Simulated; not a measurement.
The calculation used DFT PBE, scalar-relativistic, plane waves, PAW. All cells share a 420 eV cutoff and Γ-centred k meshes spaced about 0.3 Å⁻¹ or finer (0.25 for metals, 2π included). No spin polarisation in the final relaxations.

These are static total energies at zero pressure. All come from trial cells, and lower structures may exist.

Question: Order these relaxed structures of Si₄Ge₃ by energy, lowest first, with the energy over the lowest of them.
A.

Space group R-3m:H (No. 166). a = 3.670 Å, b = 3.670 Å, c = 32.199 Å, α = 90.00°, β = 90.00°, γ = 120.00°
```csv
atom,site,symmetry,x,y,z
Si,6c,3m,0.6667,0.3333,0.7570
Si,6c,3m,0.3333,0.6667,0.9490
Ge,3a,-3m,0.0000,0.0000,0.0000
Ge,6c,3m,0.3333,0.6667,0.8059
```

B.

Space group R-3:H (No. 148). a = 10.440 Å, b = 10.440 Å, c = 9.673 Å, α = 90.00°, β = 90.00°, γ = 120.00°
```
atom  site  symmetry       x       y       z
  Si   18f         1  0.9492  0.7637  0.2043
  Si    6c        3. 0.0000  0.0000  0.8767
  Ge   18f         1  0.1928  0.9502  0.5453
```

Answer: B (0 meV/atom), A (297 meV/atom). Forms: B Si and Ge ordered on diamond sites, R-3; A R-3m. Counting Ge atoms around Si (those within 1.25 times the shortest such distance or 1.15 times the sum of covalent radii; a plus sign parts nearer from farther groups; the shortest distance is added where it is long for a bond; a slash parts the counts of unlike sites): B has Si 2/6+9 from 3.9 Å; A has Si 3.

With atoms moved at random, R-3 came back. Without a clear test, and held by symmetry: R-3m. Some candidate types were left out of the draw beforehand, so a known form may be missing.

Time and hardware: 4 of the runs behind this (PBE cell relaxation; inputs of 7 to 14 atoms) took 40 s to 4.8 min of wall time each, on one thread of Intel Xeon Platinum 8259CL (Skylake/Cascade Lake). Launch command: `dft run input.yaml --threads 1 --pin off --max-ram 2560MiB --backend cpu --events-out ev --progress --plain --runs-dir out`. The hosts were shared with other jobs. The program was a development build.
